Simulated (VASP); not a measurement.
# GaAs (F-43m) in VASP: a series of runs

One crystal, GaAs, is run at these levels: PBEsol; tasks: relaxation of cell and atoms.

Everything below comes from runs of VASP 6.6.1. Logs are shortened: lines on timing, memory, paths and dates and some standing lists are left out, and cuts for length are marked.

## Step 1: Starting point

The structure is cubic, space group F-43m (No. 216). Conventional cell: a = 5.654 Å, b = 5.654 Å, c = 5.654 Å, α = 90.00°, β = 90.00°, γ = 90.00°. Ga (site symmetry -43m) has 4 As at 2.45 Å as nearest neighbours. As (site symmetry -43m) is surrounded by 4 Ga at 2.45 Å.

The cell was built by a generator and needn't be a form met in nature.

## Step 2: Relaxation of cell and atoms, PBEsol

The input, INCAR:

```
PREC = Accurate
ENCUT = 600
EDIFF = 1E-6
ISMEAR = 0
SIGMA = 0.03
LREAL = False
LASPH = True
NELM = 80
ALGO = Normal
ISIF = 3
LWAVE = False
LCHARG = False
GGA = PS
IBRION = 2
NSW = 90
EDIFFG = -0.01
KPAR = 2
```

The input, KPOINTS:

```
regular mesh
0
Gamma
  10 10 10
```

The input, POSCAR:

```
GaAs
1.0
    0.0000000000      2.8268500000      2.8268500000
    2.8268500000      0.0000000000      2.8268500000
    2.8268500000      2.8268500000      0.0000000000
Ga As
1 1
Direct
    0.0000000000      0.0000000000      0.0000000000
    0.2500000000      0.2500000000      0.2500000000
```

Potentials or basis: VASP PAW PBE potentials, release 64 (Ga_d, As).

Launch:

```bash
$ cat potpaw_PBE.64/Ga_d/POTCAR potpaw_PBE.64/As/POTCAR > POTCAR
$ mpirun -np 2 vasp_std > vasp.out
```

OUTCAR:

```text
PREC = Accurate
   ENCUT = 600
   EDIFF = 1E-6
   ISMEAR = 0
   LREAL = False
   LASPH = True
   NELM = 80
   ISIF = 3
   GGA = PS
   IBRION = 2
   NSW = 90
   EDIFFG = -0.01

 ion  position               nearest neighbor table
   1  0.000  0.000  0.000-   2 2.45   2 2.45   2 2.45   2 2.45
   2  0.250  0.250  0.250-   1 2.45   1 2.45   1 2.45   1 2.45

  LATTYP: Found a face centered cubic cell.
 ALAT       =     5.6537000000

  Lattice vectors:

 A1 = (   0.0000000000,   2.8268500000,   2.8268500000)
 A2 = (   2.8268500000,   0.0000000000,   2.8268500000)
 A3 = (   2.8268500000,   2.8268500000,   0.0000000000)

Analysis of symmetry for initial positions (statically):
=====================================================================
 Subroutine PRICEL returns:
 Original cell was already a primitive cell.

 Routine SETGRP: Setting up the symmetry group for a
 face centered cubic supercell.

 Subroutine GETGRP returns: Found 24 space group operations
 (whereof 24 operations were pure point group operations)
 out of a pool of 48 trial point group operations.

The static configuration has the point symmetry T_d .

Analysis of symmetry for dynamics (positions and initial velocities):
=====================================================================
 Subroutine PRICEL returns:
 Original cell was already a primitive cell.

 Routine SETGRP: Setting up the symmetry group for a
 face centered cubic supercell.

 Subroutine GETGRP returns: Found 24 space group operations
 (whereof 24 operations were pure point group operations)
 out of a pool of 48 trial point group operations.

The dynamic configuration has the point symmetry T_d .

 Subroutine INISYM returns: Found 24 space group operations
 (whereof 24 operations are pure point group operations),
 and found     1 'primitive' translations

----------------------------------------------------------------------------------------

                                     Primitive cell

  volume of cell :      45.1792

  direct lattice vectors                    reciprocal lattice vectors
     0.000000000  2.826850000  2.826850000    -0.176875321  0.176875321  0.176875321
     2.826850000  0.000000000  2.826850000     0.176875321 -0.176875321  0.176875321
     2.826850000  2.826850000  0.000000000     0.176875321  0.176875321 -0.176875321

  length of vectors
     3.997769609  3.997769609  3.997769609     0.306357042  0.306357042  0.306357042

  position of ions in fractional coordinates (direct lattice)
     0.000000000  0.000000000  0.000000000
     0.250000000  0.250000000  0.250000000

  ion indices of the primitive-cell ions
   primitive index   ion index
                 1           1
                 2           2

----------------------------------------------------------------------------------------

 KPOINTS: regular mesh

Automatic generation of k-mesh.
 Grid dimensions read from file:
 generate k-points for:   10   10   10

 Generating k-lattice:

  Cartesian coordinates                     Fractional coordinates (reciprocal lattice)
    -0.017687532  0.017687532  0.017687532     0.100000000  0.000000000  0.000000000
     0.017687532 -0.017687532  0.017687532     0.000000000  0.100000000  0.000000000
     0.017687532  0.017687532 -0.017687532     0.000000000  0.000000000  0.100000000

  Length of vectors
     0.030635704  0.030635704  0.030635704

  Shift w.r.t. Gamma in fractional coordinates (k-lattice)
     0.000000000  0.000000000  0.000000000

 Subroutine IBZKPT returns following result:
 ===========================================

 Found     47 irreducible k-points:

 Following reciprocal coordinates:
            Coordinates               Weight
  0.000000  0.000000  0.000000      1.000000
  0.100000  0.000000  0.000000      8.000000
  0.200000  0.000000  0.000000      8.000000
  0.300000  0.000000  0.000000      8.000000
  0.400000  0.000000  0.000000      8.000000
  0.500000  0.000000  0.000000      4.000000
[... 16 lines left out ...]
  0.300000  0.300000  0.000000      6.000000
  0.400000  0.300000  0.000000     24.000000
 [... further k-points ...]
   k-points           NKPTS =     47   k-points in BZ     NKDIM =     47   number of bands    NBANDS=     13
   number of dos      NEDOS =    301   number of ions     NIONS =      2
   total plane-waves  NPLWV =  32768
   dimension x,y,z NGX =    32 NGY =   32 NGZ =   32
   dimension x,y,z NGXF=    64 NGYF=   64 NGZF=   64
   ions per type =               1   1
   NGX,Y,Z   is equivalent  to a cutoff of  13.31, 13.31, 13.31 a.u.
   NGXF,Y,Z  is equivalent  to a cutoff of  26.61, 26.61, 26.61 a.u.
 SYSTEM =  unknown system
   PREC   = accura    normal or accurate (medium, high low for compatibility)
   ISTART =      0    job   : 0-new  1-cont  2-samecut
   ICHARG =      2    charge: 1-file 2-atom 10-const
   ISPIN  =      1    spin polarized calculation?
   LNONCOLLINEAR =      F non collinear calculations
   LSORBIT =      F    spin-orbit coupling
   LASPH  =      T    aspherical Exc in radial PAW
   ENCUT  =  600.0 eV  44.10 Ry    6.64 a.u.   7.98  7.98  7.98*2*pi/ulx,y,z
   NELM   =     80;   NELMIN=  2; NELMDL= -5     # of ELM steps
   EDIFF  = 0.1E-05   stopping-criterion for ELM
   LREAL  =      F    real-space projection
   EDIFFG = -.1E-01   stopping-criterion for IOM
   NSW    =     90    number of steps for IOM
   IBRION =      2    ionic relax: 0-MD 1-quasi-New 2-CG
   NFREE  =      1    steps in history (QN), initial steepest desc. (CG)
   ISIF   =      3    stress and relaxation
   ISYM   =      2    0-nonsym 1-usesym 2-fastsym
   POTIM  = 0.5000    time-step for ionic-motion
   TEBEG  =    0.0;   TEEND  =   0.0 temperature during run
   PSTRESS=    0.0 pullay stress
   NELECT =      18.0000    total number of electrons
   NUPDOWN=      -1.0000    fix difference up-down
   EMIN   =  10.00;   EMAX   =-10.00  energy-range for DOS
   EFERMI =   0.00;   METHOD = LEGACY
   ISMEAR =     0;   SIGMA  =   0.03  broadening in eV -4-tet -1-fermi 0-gaus
   EFERMI_NEDOS =   21; number of points for ismear=-14 and -15
   IALGO  =     38    algorithm
   IMIX   =      4    mixing-type and parameters
     AMIX     =   0.40;   BMIX     =  1.00
     AMIX_MAG =   1.60;   BMIX_MAG =  1.00
  volume/ion in A,a.u.               =      22.59       152.44
  Fermi-wavevector in a.u.,A,eV,Ry     =   1.204628  2.276417 19.743799  1.451128
  Thomas-Fermi vector in A             =   2.340347
   LORBIT       =      0    0 simple, 1 ext, 2 COOP (PROOUT), +10 PAW based schemes
   GGA     = PS    functional components
   LHFCALC =     F    Hartree Fock is set to
   AEXX    =    0.0000 exact exchange contribution
   IVDW    =     0    specifies the selected vdW correction
   LEPSILON=     F    determine dielectric tensor
   LRPA    =     F    only Hartree local field effects (RPA)
 conjugate gradient relaxation of ions
 non-spin polarized calculation
 Gauss-broadening in eV      SIGMA  =   0.03
  energy-cutoff  :      600.00
  volume of cell :       45.18
 maximum number of plane-waves:      1524
   NGX = 15   NGY = 15   NGZ = 15

--------------------------------------- Ionic step        1  -------------------------------------------

 number of electron      18.0000011 magnetization

 Free energy of the ion-electron system (eV)
  ---------------------------------------------------
  ext. energy  EPLUGINS =         0.00000000
  ---------------------------------------------------
  free energy    TOTEN  =        -9.09121942 eV

  energy without entropy =       -9.09121942  energy(sigma->0) =       -9.09121942

------------------------ aborting loop because EDIFF is reached ----------------------------------------

  FORCE on cell =-STRESS in cart. coord.  units (eV):
  Direction    XX          YY          ZZ          XY          YZ          ZX
  --------------------------------------------------------------------------------------
  -------------------------------------------------------------------------------------
  Total        0.0926627      0.0926627      0.0926627      0.0000000      0.0000000     -0.0000000
  in kB        3.2860740      3.2860740      3.2860740      0.0000000      0.0000000     -0.0000000
  external PRESSURE =       3.2860740 kB  Pullay stress =       0.0000000 kB
[... 57 lines left out ...]
  energy  without entropy=       -9.0914190461  energy(sigma->0) =       -9.09141905

--------------------------------------- Ionic step        3  -------------------------------------------

 number of electron      18.0000010 magnetization

 Free energy of the ion-electron system (eV)
  ---------------------------------------------------
  ext. energy  EPLUGINS =         0.00000000
  ---------------------------------------------------
  free energy    TOTEN  =        -9.09145225 eV

  energy without entropy =       -9.09145225  energy(sigma->0) =       -9.09145225

 E-fermi :   3.9313     XC(G=0):  -9.7513

 val. band max:        3.7587646238   @ k =   0.0000   0.0000   0.0000
 cond. band min:       4.1788883354   @ k =   0.0000   0.0000   0.0000
 fundamental gap:      0.4201237116
 Fermi energy:         3.9313055152

 k-point     1 :       0.0000    0.0000    0.0000
  band No.  band energies     occupation
      1     -11.0068      2.00000
      2     -11.0068      2.00000
      3     -11.0068      2.00000
      4     -10.9280      2.00000
      5     -10.9280      2.00000
      6      -8.9588      2.00000
      7       3.7588      2.00000
      8       3.7588      2.00000
      9       3.7588      2.00000
     10       4.1789      0.00000
     11       7.4483      0.00000
     12       7.4483      0.00000
     13       7.4483      0.00000
[... 353 lines left out ...]
 k-point    24 :       0.4000    0.3000    0.0000
  band No.  band energies     occupation
      1     -11.0987      2.00000
      2     -10.9710      2.00000
      3     -10.9695      2.00000
      4     -10.9457      2.00000
      5     -10.9185      2.00000
      6      -7.2261      2.00000
      7      -1.9197      2.00000
      8       1.1627      2.00000
      9       1.5070      2.00000
     10       5.5208      0.00000
     11       6.5347      0.00000
     12      10.9738      0.00000
     13      11.6324      0.00000

 [... further k-points ...]

------------------------ aborting loop because EDIFF is reached ----------------------------------------

  FORCE on cell =-STRESS in cart. coord.  units (eV):
  Direction    XX          YY          ZZ          XY          YZ          ZX
  --------------------------------------------------------------------------------------
  -------------------------------------------------------------------------------------
  Total        0.0038439      0.0038439      0.0038439      0.0000000      0.0000000     -0.0000000
  in kB        0.1356604      0.1356604      0.1356604      0.0000000      0.0000000     -0.0000000
  external PRESSURE =       0.1356604 kB  Pullay stress =       0.0000000 kB
[... 17 lines left out ...]
  FREE ENERGIE OF THE ION-ELECTRON SYSTEM (eV)
  ---------------------------------------------------
  free  energy   TOTEN  =        -9.0914522499 eV

  energy  without entropy=       -9.0914522499  energy(sigma->0) =       -9.09145225

 reached required accuracy - stopping structural energy minimisation
```

It took 17 s on 2 MPI ranks of Intel Xeon 6975P-C (Granite Rapids), shared host; peak memory 0.19 GiB.

What came out:

```
Free energy                            : -9.0915 eV
Relaxed volume                         : 22.70 Å³/atom
Relaxed cell                           : a = 4.004 Å, b = 4.004 Å, c = 4.004 Å, α = 60.00°, β = 60.00°, γ = 60.00°
Space group after relaxing (to 0.05 Å) : F-43m (No. 216)
Energy gained by relaxing              : 0.1 meV/atom
Ionic steps                            : 3
Pressure after relaxing                : 0.0 GPa
Band gap on the k mesh                 : 0.42 eV, direct
```

Step by step:
```tsv
step	energy change (eV)	largest force (eV/Å)	pressure (GPa)	volume (Å³)
1	0.0000	0.0000	0.33	45.18
2	-0.0002	0.0000	-0.18	45.48
3	-0.0002	0.0000	0.01	45.40
```

Final structure:
```xyz
2
Lattice="0.0000 2.8314 2.8314 2.8314 0.0000 2.8314 2.8314 2.8314 0.0000" Properties=species:S:1:pos:R:3 pbc="T T T"
Ga    0.0000    0.0000    0.0000
As    1.4157    1.4157    1.4157
```

Levels at points of the mesh, in eV from the valence-band top:
| k point | band 7 | band 8 | band 9 | band 10 | band 11 | band 12 |
| --- | --- | --- | --- | --- | --- | --- |
| (0.00, 0.00, 0.00) | 0.00 | 0.00 | 0.00 | 0.42 | 3.69 | 3.69 |
| (0.50, 0.00, 0.00) | -6.65 | -1.14 | -1.14 | 0.92 | 4.58 | 4.58 |
| (0.50, 0.50, 0.00) | -6.83 | -2.68 | -2.68 | 1.36 | 1.57 | 10.09 |

Caveat: the PAW data sets were made with another functional, which shifts forces and pressure a little.

## Step 3: Relaxation of cell and atoms, PBEsol

This run uses another cell than the first one, of 22.70 Å³/atom, 1.005 times its volume.

Changes to INCAR since step 2:

```diff
@@ -2,3 +2,3 @@
 ENCUT = 600
-EDIFF = 1E-6
+EDIFF = 1E-7
 ISMEAR = 0
@@ -15,3 +15,3 @@
 NSW = 90
-EDIFFG = -0.01
+EDIFFG = -0.005
 KPAR = 2
```

KPOINTS is that of step 2.

The input, POSCAR:

```
GaAs                                    
1.0
   -0.0000000000      2.8313993251      2.8313993251
    2.8313993251      0.0000000000      2.8313993251
    2.8313993251      2.8313993251      0.0000000000
  Ga              As            
     1     1
Direct
     0.0000000000000000    0.0000000000000000    0.0000000000000000
     0.2500000000000000    0.2500000000000000    0.2500000000000000
```

Potentials or basis: VASP PAW PBE potentials, release 64 (Ga_d, As).

Launch:

```bash
$ cat potpaw_PBE.64/Ga_d/POTCAR potpaw_PBE.64/As/POTCAR > POTCAR
$ mpirun -np 2 vasp_std > vasp.out
```

Wall time 8 s (2 MPI ranks of Intel Xeon 6975P-C (Granite Rapids), shared host); peak memory 0.18 GiB.

The run converged. Its results:

```
Free energy             : -9.0915 eV
Pressure after relaxing : 0.0 GPa
Band gap on the k mesh  : 0.42 eV, direct
```

Final structure:
```cif
data_structure
_symmetry_space_group_name_H-M 'P 1'
_symmetry_Int_Tables_number 1
_cell_length_a 4.0042
_cell_length_b 4.0042
_cell_length_c 4.0042
_cell_angle_alpha 60.000
_cell_angle_beta 60.000
_cell_angle_gamma 60.000
_cell_volume 45.40
loop_
_atom_site_label
_atom_site_type_symbol
_atom_site_fract_x
_atom_site_fract_y
_atom_site_fract_z
_atom_site_occupancy
Ga1 Ga 0.00000 0.00000 0.00000 1
As1 As 0.25000 0.25000 0.25000 1
```

Levels at points of the mesh, in eV from the valence-band top:
| k point | band 5 | band 6 | band 7 | band 8 | band 9 | band 10 | band 11 | band 12 | band 13 |
| --- | --- | --- | --- | --- | --- | --- | --- | --- | --- |
| (0.00, 0.00, 0.00) | -14.69 | -12.72 | 0.00 | 0.00 | 0.00 | 0.42 | 3.69 | 3.69 | 3.69 |
| (0.50, 0.00, 0.00) | -14.68 | -10.95 | -6.65 | -1.14 | -1.14 | 0.92 | 4.58 | 4.58 | 7.58 |
| (0.50, 0.50, 0.00) | -14.67 | -10.22 | -6.83 | -2.68 | -2.68 | 1.36 | 1.57 | 10.09 | 10.09 |

Caveat: the relaxation stopped at its first step, so nothing moved; the PAW data sets were made with another functional, which shifts forces and pressure a little. A k mesh can miss the band edges.

(Continued in part 2 of 2.)
